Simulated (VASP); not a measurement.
Runs of VASP 6.6.1 on SmO. It takes space group Pm-3m (No. 221, cubic). Conventional cell: a = 3.080 Å, b = 3.080 Å, c = 3.080 Å, α = 90.00°, β = 90.00°, γ = 90.00°. Sm (site symmetry m-3m) is surrounded by 8 O at 2.67 Å. O (site symmetry m-3m) is surrounded by 8 Sm at 2.67 Å. The cell comes from a database or a generator and needn't be the stable form of this composition.

```tsv
task	spin	cell	cutoff (eV)	pressure (GPa)	moment (μB)	relaxed volume (Å³/atom)
band structure	collinear, ferromagnetic start	as given	520	(b)	(a)	-
band structure	collinear, ferromagnetic start, SOC	as given	520	-11.5	5.90	-
relaxation of cell and atoms	collinear, ferromagnetic start, SOC	relaxed	600	-0.2	5.83	13.21
relaxation of cell and atoms	collinear, ferromagnetic start	relaxed	600	-0.1	5.90	13.18
```

Alike in all rows: level LDA; potentials or basis VASP PAW PBE potentials, release 64 (Sm, O); k mesh 7 × 7 × 7; smearing fermi-dirac 0.05 eV.

**Question.** Estimate the missing entries.

**Answer.** (a) 5.95; (b) -11.8.

Caveats: the magnetic or orbital state may not be the lowest; the PAW data sets were made with another functional, which shifts forces and pressure a little; without U or exact exchange the f levels are misplaced, which can close gaps and shift moments and volumes.

Wall-clock times with 2 atoms in the input: LDA band structure, 29 s; LDA cell relaxation, 83 s; LDA band structure with spin-orbit coupling, 2.6 min; LDA cell relaxation with spin-orbit coupling, 10 min. They ran on one MPI rank of Intel Xeon 6975P-C (Granite Rapids). The times give a sense of scale, and aren't a controlled comparison. The hosts were shared with other jobs.
